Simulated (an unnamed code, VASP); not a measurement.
## One calculation of Si, two programs

```
Si
1.0
     0.00000    2.70097    2.70097
     2.70097    0.00000    2.70097
     2.70097    2.70097    0.00000
Si
2
Direct
  0.00000 0.00000 0.00000
  0.25000 0.25000 0.25000
```

Alike in both runs: functional LDA; k mesh 8 × 8 × 8; occupations gaussian, width 0.02 eV; no spin polarisation.

The unnamed code relaxed the structure, and its values are those at the end. VASP's run is a single point on that final structure, the one shown.

|  | VASP | unnamed code |
| --- | --- | --- |
| version | VASP 6.6.1 | unnamed code |
| potentials or method | VASP PAW LDA potentials, release 64 (Si) | scalar-relativistic, plane waves, PAW |
| plane-wave cutoff (eV) | 520 | 420 |
| valence electrons in the cell | 8 | 8 |

VASP gave:

```
gap on the k mesh at the Fermi level (eV) : 0.49
least direct gap on the mesh (eV)         : 2.53
pressure (GPa)                            : 0.1
```

Question: Which values does the unnamed code return?

Answer: gap on the k mesh at the Fermi level (eV): 0.49; least direct gap on the mesh (eV): 2.53; pressure (GPa): 0.0.

A k mesh can miss the band edges. LDA gaps usually lie below the measured ones, often by a third to a half.

Time and hardware:

- unnamed code: 1.7 s of wall time on 4 threads of an Intel Xeon at 2.7 GHz, started by `dft run input.yaml --threads 4 --pin off --max-ram 8192MiB --backend cpu --events-out ev --progress --plain --runs-dir out`.

Each time is that of a single run on a shared host, so it is rough. The unnamed code's time covers its whole relaxation, of 4 steps. The unnamed code was a development build.
